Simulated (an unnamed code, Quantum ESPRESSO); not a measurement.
# honeycomb GaN, layer by layer, part 6 of 7

What does each added layer of honeycomb GaN bring in screening, and what does it do to the gap?

Quantum ESPRESSO 7.5; plane-wave DFT, PBE, PseudoDojo norm-conserving pseudopotentials; geometry by the unnamed code with PAW datasets.

So far. Step 13 (Electrostatic potential, 2 layers): The slope in the vacuum is 0.100 eV/Å for an applied 0.10 V/Å, as it should be. Step 14 (Band structure, 2 layers: no field): Along this path the valence top lies between K and Γ and the conduction bottom at Γ.

**16. Relaxation with the unnamed code, 3 layers**

Level of this step: plane-wave DFT, PBE-D3(BJ), unnamed-code PAW (unnamed code).

System of this step: honeycomb GaN, 3 layers, AA' stacking. The cell holds 6 atoms: 3 N and 3 Ga. Its edges and angles: a = 3.210 Å, b = 3.210 Å, c = 23.600 Å, α = 90.0°, β = 90.0°, γ = 120.0°. It derives from GaN. Vacuum lies along c.

input.yaml reads:

```yaml
crystal:
  lattice:
    - [3.21, 0.0, 0.0]
    - [-1.605, 2.7799415461, 0.0]
    - [0.0, 0.0, 23.6]
  atoms:
    - { symbol: "N", position: [0.6666666667, 0.3333333333, 0.3601694915] }
    - { symbol: Ga, position: [0.3333333333, 0.6666666667, 0.3601694915] }
    - { symbol: "N", position: [0.3333333333, 0.6666666667, 0.5] }
    - { symbol: Ga, position: [0.6666666667, 0.3333333333, 0.5] }
    - { symbol: "N", position: [0.6666666667, 0.3333333333, 0.6398305085] }
    - { symbol: Ga, position: [0.3333333333, 0.6666666667, 0.6398305085] }
kpoints:
  mp_grid: { grid: [12, 12, 1] }
hamiltonian:
  xc: pbe
  dispersion: d3bj
scf:
  occupations: { method: fermi_dirac, width: 0.05 }
  convergence: { dr2_threshold: 1.0e-08 }
efield:
  axis: 3
  dipole_correction: true
  ramp_position: 0.97
  ramp_width: 0.04
relax:
  f_tol: 0.01
  cell: { fix: [c, alpha, beta] }
output:
  write_potential: true
  write_density: true
  volumetric_format: npy
```

Started as:

```
$ dft run input.yaml --threads 4 --pin off --max-ram 8192MiB --backend cpu --events-out ev --progress --plain --runs-dir out
```

Numbers of over 12 decimals in the logs are rounded to 6 here.

Log:

```text
[...]
Crystal: 6 atoms, lattice volume = 210.597 Å³
Basis set: ecut = 420 eV, 4183 PW (Γ), exchange–correlation on 48×48×320 points (8 copies of the dense FFT grid, shifted against one another)
Bands: 33, of which v1, the nominal top of the filled ones, is band 27 counted from 1 (26 counted from 0)
Symmetry: 6 space group operations
k-points: 19 of 144 (time reversal used)
[...]
SCF iter   1: F=—  HF=-12502.748536 eV  |F-HF|=—  |Δ(HF+E_count)|=         —  Δρ=2.09e-3  dr2=4.23e-2  ethr=1.77e-3  p=-0.000 e·Å  D=-1.89e-4 V/Å  ΔV_dip=0.00 eV  dr2_dipole=1.60e-7  V_vac-E_F(+/−)=3.77/3.76 eV  ⟨swp⟩=6.8  Hψ=2686  notcnv=0
[...]
SCF iter  10: F=-12502.740859 eV  HF=-12502.740859 eV  |F-HF|=2.99e-9  |Δ(HF+E_count)|=   1.46e-8  Δρ=8.33e-7  dr2=1.47e-9  ethr=1.85e-11  p=0.000 e·Å  D=1.01e-5 V/Å  ΔV_dip=-0.00 eV  dr2_dipole=8.90e-12  V_vac-E_F(+/−)=4.28/4.28 eV  ⟨swp⟩=8.0  Hψ=3858  notcnv=0
SCF 1 converged in 10 iterations: F = -12502.740859 eV  dr2 = 1.47e-9
[...]
relax step   1: F+E_penalty+E_count = -12502.74085931 eV  Δ(F+E_penalty+E_count) = +0.000e0 eV  max|allowed force component| = 2.237e-1 eV/Å  Δτ_max = 0.0000 Å  P = -0.222 GPa  Ω = 210.597 Å³  fix = [c, alpha, beta]  reactions: c -1.193 GPa  (10 SCF iters, accepted)
Crystal: 6 atoms, lattice volume = 210.835 Å³
[...]
SCF iter  11: F=-12502.834241 eV  HF=-12502.834241 eV  |F-HF|=1.58e-9  |Δ(HF+E_count)|=   1.02e-8  Δρ=8.98e-7  dr2=2.83e-9  ethr=1.85e-11  p=-0.000 e·Å  D=-7.03e-6 V/Å  ΔV_dip=0.00 eV  dr2_dipole=7.47e-10  V_vac-E_F(+/−)=4.36/4.36 eV  ⟨swp⟩=6.6  Hψ=4041  notcnv=0
SCF 2 converged in 11 iterations: F = -12502.834241 eV  dr2 = 2.83e-9
relax step   2: F+E_penalty+E_count = -12502.83424102 eV  Δ(F+E_penalty+E_count) = -9.338e-2 eV  max|allowed force component| = 1.596e-1 eV/Å  Δτ_max = 0.1948 Å  P = -0.097 GPa  Ω = 210.835 Å³  energy of the carried Pulay correction = -2.288e-4 eV  fix = [c, alpha, beta]  reactions: c -1.245 GPa  (11 SCF iters, accepted)
Crystal: 6 atoms, lattice volume = 211.255 Å³
[...]
SCF iter  11: F=-12502.938097 eV  HF=-12502.938097 eV  |F-HF|=2.62e-9  |Δ(HF+E_count)|=   6.92e-9  Δρ=1.62e-6  dr2=3.59e-9  ethr=1.85e-11  p=0.000 e·Å  D=1.13e-5 V/Å  ΔV_dip=-0.00 eV  dr2_dipole=8.54e-11  V_vac-E_F(+/−)=4.33/4.33 eV  ⟨swp⟩=8.5  Hψ=4181  notcnv=0
SCF 3 converged in 11 iterations: F = -12502.938097 eV  dr2 = 3.59e-9
[...]
relax step   3: F+E_penalty+E_count = -12502.93809694 eV  Δ(F+E_penalty+E_count) = -1.039e-1 eV  max|allowed force component| = 1.670e-1 eV/Å  Δτ_max = 0.1950 Å  P = +0.133 GPa  Ω = 211.255 Å³  energy of the carried Pulay correction = -6.319e-4 eV  fix = [c, alpha, beta]  reactions: c -1.208 GPa  (11 SCF iters, accepted)
[... from here on, the SCF cycles and remarks between the steps are left out ...]
relax step   4: F+E_penalty+E_count = -12503.04228998 eV  Δ(F+E_penalty+E_count) = -1.042e-1 eV  max|allowed force component| = 1.583e-1 eV/Å  Δτ_max = 0.1948 Å  P = +0.498 GPa  Ω = 211.983 Å³  energy of the carried Pulay correction = -1.330e-3 eV  fix = [c, alpha, beta]  reactions: c -1.011 GPa  (11 SCF iters, accepted)
relax step   5: F+E_penalty+E_count = -12503.13089437 eV  Δ(F+E_penalty+E_count) = -8.860e-2 eV  max|allowed force component| = 1.312e-1 eV/Å  Δτ_max = 0.1950 Å  P = -1.018 GPa  Ω = 218.975 Å³  energy of the carried Pulay correction = -7.909e-3 eV  fix = [c, alpha, beta]  reactions: c -0.984 GPa  (12 SCF iters, accepted)
relax step   6: F+E_penalty+E_count = -12503.14770955 eV  Δ(F+E_penalty+E_count) = -1.682e-2 eV  max|allowed force component| = 1.833e-1 eV/Å  Δτ_max = 0.1949 Å  P = +1.315 GPa  Ω = 217.144 Å³  energy of the carried Pulay correction = -6.207e-3 eV  fix = [c, alpha, beta]  reactions: c +0.793 GPa  (11 SCF iters, accepted)
relax step   7: F+E_penalty+E_count = -12503.16729117 eV  Δ(F+E_penalty+E_count) = -1.958e-2 eV  max|allowed force component| = 3.859e-2 eV/Å  Δτ_max = 0.0746 Å  P = -0.289 GPa  Ω = 219.659 Å³  energy of the carried Pulay correction = -8.541e-3 eV  fix = [c, alpha, beta]  reactions: c -0.258 GPa  (10 SCF iters, accepted)
relax step   8: F+E_penalty+E_count = -12503.16897199 eV  Δ(F+E_penalty+E_count) = -1.681e-3 eV  max|allowed force component| = 7.839e-3 eV/Å  Δτ_max = 0.0200 Å  P = -0.019 GPa  Ω = 219.374 Å³  energy of the carried Pulay correction = -8.278e-3 eV  fix = [c, alpha, beta]  reactions: c -0.058 GPa  (9 SCF iters, accepted)
relax step   9: F+E_penalty+E_count = -12503.17889926 eV  Δ(F+E_penalty+E_count) = -9.927e-3 eV  max|allowed force component| = 7.928e-3 eV/Å  Δτ_max = 0.0000 Å  P = +0.045 GPa  Ω = 219.374 Å³  fix = [c, alpha, beta]  reactions: c -0.011 GPa  stress off target by 7.24e-2 GPa on what of the cell is left free  SCF on the basis re-selected at this cell (its energy is not comparable with the rows above)  (9 SCF iters)
relax step  10: F+E_penalty+E_count = -12503.17876255 eV  Δ(F+E_penalty+E_count) = +1.367e-4 eV  max|allowed force component| = 7.855e-4 eV/Å  Δτ_max = 0.0035 Å  P = -0.001 GPa  Ω = 219.601 Å³  energy of the carried Pulay correction = -2.058e-4 eV  fix = [c, alpha, beta]  reactions: c -0.007 GPa  (8 SCF iters, accepted)
[...]
SCF iter   3: F=-12503.178892 eV  HF=-12503.178892 eV  |F-HF|=1.00e-10  |Δ(HF+E_count)|=  5.89e-10  Δρ=7.97e-7  dr2=6.45e-10  ethr=4.28e-12  p=-0.000 e·Å  D=-2.22e-6 V/Å  ΔV_dip=0.00 eV  dr2_dipole=9.05e-11  V_vac-E_F(+/−)=4.23/4.23 eV  ⟨swp⟩=7.0  Hψ=4160  notcnv=0
SCF 11 converged in 3 iterations: F = -12503.178892 eV  dr2 = 6.45e-10
relax step  11: F+E_penalty+E_count = -12503.17889218 eV  Δ(F+E_penalty+E_count) = -1.296e-4 eV  max|allowed force component| = 8.217e-4 eV/Å  Δτ_max = 0.0000 Å  P = -0.001 GPa  Ω = 219.601 Å³  fix = [c, alpha, beta]  reactions: c -0.007 GPa  stress off target by 2.34e-3 GPa on what of the cell is left free  SCF on the basis re-selected at this cell (its energy is not comparable with the rows above)  (3 SCF iters)
[...]
SCF converged after 3 iterations
Free energy (F): -12503.178892 eV
[...]
Internal energy: -12503.178892 eV  (E = F + TS)
E sigma→0 (E₀):  -12503.178892 eV
Fermi energy:    0.437058 eV
Dipole field:    D = 0.000010 V/Å  (p = 0.000012 e·Å, saw-weighted, corrected)
Work function:   Φ+ = 4.2256 eV   Φ− = 4.2259 eV
[...]
--- Forces (eV/Å), atoms counted from 1 ---
  atom   1  N      0.00000000    -0.00000000     0.00009254
  atom   2  Ga     0.00000000     0.00000000     0.00082044
  atom   3  N      0.00000000    -0.00000000    -0.00011608
  atom   4  Ga     0.00000000    -0.00000000     0.00010095
  atom   5  N      0.00000000    -0.00000000    -0.00021238
  atom   6  Ga     0.00000000     0.00000000    -0.00069276
  max |Σ_I F_I| component: 7.29e-6 eV/Å
--- Stress (GPa, compression-positive) ---
        0.002339       0.000000      -0.000000
        0.000000       0.002339       0.000000
       -0.000000       0.000000      -0.006822
  P = ⅓ Tr σ = -0.0007 GPa (-0.007 kbar)
--- Band table (eV; the first three rows and the last of 19) ---
  k-point 0: bands = [... 23 lower, -1.2696, -1.2696, -1.0265, -1.0265, 1.3080, 2.5771, 2.7833, 4.2552, ... 2 higher]
  k-point 1: bands = [... 23 lower, -1.5850, -1.4025, -1.1294, -0.8693, 1.8276, 2.8050, 3.1980, 4.3781, ... 2 higher]
  k-point 2: bands = [... 23 lower, -2.1428, -1.7446, -1.4076, -0.6770, 2.7165, 3.2395, 3.9767, 4.7212, ... 2 higher]
  k-point 18: bands = [... 23 lower, -4.2069, -1.9451, -1.8064, -0.6661, 4.7773, 5.5321, 6.6435, 6.6732, ... 2 higher]
--- Relaxed structure (9 steps of the walk, 9 accepted, 2 SCFs on fresh bases) ---
[...]
cell:  # Å, volume = 219.6009 Å³
    - [3.277900, 5.025622718269478e-18, 0]
    - [-1.638950, 2.838745, 0]
    - [0, 0, 23.6]
  atoms:
    - { symbol: N, position: [0.666667, 0.333333, 0.397028] }
    - { symbol: Ga, position: [0.333333, 0.666667, 0.399158] }
    - { symbol: N, position: [0.333333, 0.666667, 0.500000] }
    - { symbol: Ga, position: [0.666667, 0.333333, 0.500000] }
    - { symbol: N, position: [0.666667, 0.333333, 0.602973] }
    - { symbol: Ga, position: [0.333333, 0.666667, 0.600841] }
```

Run time: 45 s. Hardware: 4 threads of Arm Neoverse V1, shared host; peak memory 0.54 GiB.

Relaxation path:

```
step  energy less that of the first step (eV)  largest force component (eV/Å)  pressure (GPa)  volume (Å³)
   1                                   0.0000                          0.2237           -0.22       210.60
   2                                  -0.0934                          0.1596           -0.10       210.84
   3                                  -0.1972                          0.1670            0.13       211.25
   4                                  -0.3014                          0.1583            0.50       211.98
   5                                  -0.3900                          0.1312           -1.02       218.97
   6                                  -0.4069                          0.1833            1.31       217.14
   7                                  -0.4264                          0.0386           -0.29       219.66
   8                                  -0.4281                          0.0078           -0.02       219.37
  9*                                  -0.4380                          0.0079            0.04       219.37
  10                                  -0.4379                          0.0008            0.00       219.60
 11*                                  -0.4380                          0.0008            0.00       219.60
```

Relaxation steps marked * repeat the geometry before them on a plane-wave basis chosen anew for their cell, so energy and pressure can jump there.

```
cell as run  before  after  change
      a (Å)   3.210  3.278  +2.1 %
      b (Å)   3.210  3.278  +2.1 %
```

The atoms that moved most (Å, along periodic axes as changes of fractional coordinates times the final cell, across vacuum about the mean position):

```
atom     dx     dy      dz  length
 Ga6  0.000  0.000  -0.920   0.920
 Ga2  0.000  0.000   0.920   0.920
  N1  0.000  0.000   0.870   0.870
  N5  0.000  0.000  -0.870   0.870
```

The relaxed structure:

```xyz
6
Lattice="3.2779 0.0000 0.0000 -1.6390 2.8387 0.0000 0.0000 0.0000 23.6000" Properties=species:S:1:pos:R:3
N     1.6390    0.9462    9.3699
Ga    0.0000    1.8925    9.4201
N     0.0000    1.8925   11.8000
Ga    1.6390    0.9462   11.8000
N     1.6390    0.9462   14.2302
Ga    0.0000    1.8925   14.1799
```

Read from the output:

* free energy: -12503.1789 eV
* Fermi energy: 0.4371 eV
* gap by band count: 1.912 eV
* dipole along the normal: 1.21e-5 e·Å
* vacuum level at the upper face over a Fermi level inside the gap: 4.226 eV
* vacuum level at the lower face over a Fermi level inside the gap: 4.226 eV

**17. SCF with pw.x, 3 layers: no field**

Level of this step: plane-wave DFT, PBE, PseudoDojo norm-conserving pseudopotentials (Quantum ESPRESSO 7.5).

n3.f0.in reads:

```
&control
  prefix = 'n3.f0'
  outdir = './out'
  pseudo_dir = './pseudo'
  calculation = 'scf'
  tprnfor = .true.
  tefield = .true.
  dipfield = .true.
/
&system
  ibrav = 0
  nat = 6
  ntyp = 2
  ecutwfc = 72
  ecutrho = 288
  occupations = 'smearing'
  smearing = 'fd'
  degauss = 0.004
  edir = 3
  emaxpos = 0.97
  eopreg = 0.04
  eamp = 0.0
  nbnd = 31
/
&electrons
  conv_thr = 1e-09
  mixing_beta = 0.4
  electron_maxstep = 120
  mixing_mode = 'plain'
/
ATOMIC_SPECIES
  N   14.0070  N.dojo-sr-pbe-0.4.1-standard.upf
  Ga  69.7230  Ga.dojo-sr-pbe-0.4.1-standard.upf
CELL_PARAMETERS angstrom
  3.27790017777617 0.00000000000000 0.00000000000000
  -1.63895008888808 2.83874482502369 0.00000000000000
  0.00000000000000 0.00000000000000 23.60000000000000
ATOMIC_POSITIONS crystal
  N   0.666666666667 0.333333333333 0.397027592442
  Ga  0.333333333333 0.666666666667 0.399158320625
  N   0.333333333333 0.666666666667 0.500000251139
  Ga  0.666666666667 0.333333333333 0.499999768210
  N   0.666666666667 0.333333333333 0.602972766676
  Ga  0.333333333333 0.666666666667 0.600841300908
K_POINTS automatic
  12 12 1 0 0 0
```

Started as:

```
$ OMP_NUM_THREADS=1 mpirun -n 4 pw.x -nk 4 -in n3.f0.in > n3.f0.out
```

Log:

```text
[banner, memory and clock lines left out]
Program PWSCF v.7.5 starts
[...]
number of electrons       =        54.00
     number of Kohn-Sham states=           31
     kinetic-energy cutoff     =      72.0000  Ry
     charge density cutoff     =     288.0000  Ry
[...]
number of k points=    74  Fermi-Dirac smearing, width (Ry)=  0.0040
[...]
Dense  grid:   122329 G-vectors     FFT dimensions: (  36,  36, 243)
[...]
negative rho (up, down):  8.303E-05 0.000E+00
[...]
Starting wfcs are   39 randomized atomic wfcs
[...]
negative rho (up, down):  2.602E-05 0.000E+00
[...]
estimated scf accuracy    <       1.83131658 Ry
[...]
negative rho (up, down):  1.393E-05 0.000E+00
[...]
estimated scf accuracy    <       0.08814300 Ry
[...]
negative rho (up, down):  6.547E-06 0.000E+00
[...]
estimated scf accuracy    <       0.01954006 Ry
[...]
negative rho (up, down):  4.219E-08 0.000E+00
[...]
estimated scf accuracy    <       0.00531543 Ry
[...]
estimated scf accuracy    <       0.00111671 Ry
[...]
estimated scf accuracy    <       0.00024896 Ry
[...]
estimated scf accuracy    <       0.00004985 Ry
[...]
estimated scf accuracy    <       0.00000482 Ry
[...]
estimated scf accuracy    <       0.00000337 Ry
[...]
estimated scf accuracy    <       0.00000024 Ry
[...]
estimated scf accuracy    <       0.00000003 Ry
[...]
estimated scf accuracy    <          1.7E-09 Ry
[...]
Total length         42.8136 bohr
[...]
estimated scf accuracy    <          6.3E-09 Ry
[...]
Computed dipole along edir(3) :
        Dipole               -0.0000 Ry au,         -0.0001 Debye
        Dipole field         -0.0000 Ry au,
        Potential amp.        0.0000 Ry
        Total length         42.8136 bohr
[...]
the Fermi energy is     0.7538 ev
!    total energy              =    -521.15650601 Ry
     estimated scf accuracy    <          1.0E-10 Ry
     smearing contrib. (-TS)   =      -0.00000000 Ry
     internal energy E=F+TS    =    -521.15650601 Ry
[...]
one-electron contribution =   -4266.58354538 Ry
     hartree contribution      =    2163.56361524 Ry
     xc contribution           =    -144.26148067 Ry
     ewald contribution        =    1726.12490480 Ry
     electric field correction =       0.00000000 Ry
     convergence has been achieved in  14 iterations
[...]
Total force =     0.006143     Total SCF correction =     0.000045
[...]
```

Read from the output:

- free energy: -7090.6955 eV
- Fermi energy: 0.7538 eV
- dipole along the normal: -2.08e-5 e·Å
- valence top, on the run's zero: -0.3087 eV
- conduction bottom, on the run's zero: 1.628 eV
- gap by band count: 1.937 eV

**18. Potential by pp.x, 3 layers**

n3.f0.pot.in reads:

```
&inputpp
  prefix = 'n3.f0'
  outdir = './out'
  filplot = 'n3.f0.pot.dat'
  plot_num = 11
/
```

Started as:

```
$ OMP_NUM_THREADS=1 mpirun -n 4 pp.x -in n3.f0.pot.in > n3.f0.pot.out
```

Read from the output:

```
slope of the potential above                                          : 4.29e-5 eV/Å
upper vacuum line continued to the top atoms, over the valence top    : 5.271 eV
slope of the potential below                                          : -4.15e-5 eV/Å
lower vacuum line continued to the bottom atoms, over the valence top : 5.271 eV
vacuum level at the upper face over the valence top of the mesh       : 5.271 eV
vacuum level at the lower face over the valence top of the mesh       : 5.271 eV
```

**19. Ground state, 3 layers: field 0.1 V/Å**

n3.f1.in is the input of step 17 with these lines changed:

```diff
@@ -1,3 +1,3 @@
 &control
-  prefix = 'n3.f0'
+  prefix = 'n3.f1'
   outdir = './out'
@@ -21,3 +21,3 @@
   eopreg = 0.04
-  eamp = 0.0
+  eamp = 0.00194469
   nbnd = 31
@@ -29,2 +29,3 @@
   mixing_mode = 'plain'
+  startingpot = 'file'
 /
```

Started as:

```
$ cp -r out/n3.f0.save out/n3.f1.save
$ OMP_NUM_THREADS=1 mpirun -n 4 pw.x -nk 4 -in n3.f1.in > n3.f1.out
```

Log:

```text
[banner, memory and clock lines left out]
Program PWSCF v.7.5 starts
[...]
number of electrons       =        54.00
     number of Kohn-Sham states=           31
     kinetic-energy cutoff     =      72.0000  Ry
     charge density cutoff     =     288.0000  Ry
[...]
number of k points=    74  Fermi-Dirac smearing, width (Ry)=  0.0040
[...]
Dense  grid:   122329 G-vectors     FFT dimensions: (  36,  36, 243)
     The initial density is read from file :
[...]
Starting wfcs are   39 randomized atomic wfcs
[...]
estimated scf accuracy    <       0.00371077 Ry
[...]
estimated scf accuracy    <       0.00855741 Ry
[...]
estimated scf accuracy    <       0.00000561 Ry
[...]
estimated scf accuracy    <       0.00000208 Ry
[...]
estimated scf accuracy    <       0.00000016 Ry
[...]
estimated scf accuracy    <       0.00000008 Ry
[...]
estimated scf accuracy    <       0.00000001 Ry
[...]
estimated scf accuracy    <          4.8E-09 Ry
[...]
Computed dipole along edir(3) :
        Dipole                0.0654 Ry au,          0.1662 Debye
        Dipole field          0.0006 Ry au,
        E field amplitude [Ha a.u.]:  1.9447E-03
        Potential amp.        0.1190 Ry
        Total length         42.8136 bohr
[...]
the Fermi energy is     0.7694 ev
!    total energy              =    -521.15663306 Ry
     estimated scf accuracy    <          2.3E-10 Ry
     smearing contrib. (-TS)   =      -0.00000000 Ry
     internal energy E=F+TS    =    -521.15663306 Ry
[...]
one-electron contribution =   -4266.58106799 Ry
     hartree contribution      =    2163.56119484 Ry
     xc contribution           =    -144.26144667 Ry
     ewald contribution        =    1726.12490480 Ry
     electric field correction =      -0.00021805 Ry
     convergence has been achieved in   9 iterations
[...]
Total force =     0.007357     Total SCF correction =     0.000056
[...]
```

Numbers from this step:

* free energy: -7090.6972 eV
* Fermi energy: 0.7694 eV
* dipole along the normal: 0.03460 e·Å
* valence top, on the run's zero: -0.2919 eV
* conduction bottom, on the run's zero: 1.643 eV
* gap by band count: 1.935 eV

**20. Electrostatic potential, 3 layers**

n3.f1.pot.in reads:

```
&inputpp
  prefix = 'n3.f1'
  outdir = './out'
  filplot = 'n3.f1.pot.dat'
  plot_num = 11
/
```

Started as:

```
$ OMP_NUM_THREADS=1 mpirun -n 4 pp.x -in n3.f1.pot.in > n3.f1.pot.out
```

Numbers from this step:

```
slope of the potential above                                          : 0.1000 eV/Å
upper vacuum line continued to the top atoms, over the valence top    : 5.178 eV
slope of the potential below                                          : 0.09995 eV/Å
lower vacuum line continued to the bottom atoms, over the valence top : 5.365 eV
```

The slope in the vacuum is 0.100 eV/Å for an applied 0.10 V/Å, as it should be.

(Part 6 of 7 ends here.)

[Logs are printed without paths, hosts, clocks, repeated set-up lines and the standing remarks that a program may print on its own settings, such as how far it seeks lower states.]

[Hosts, paths, dates, database ids (printed as entryN), source tags and the programs' standing remarks are cut or masked in the printed files.]

[Maps of the electrostatic potential energy from the unnamed code leave out the sawtooth potential of an applied field or a dipole correction, so their vacuum need not be flat; planar profiles and work functions include it.]
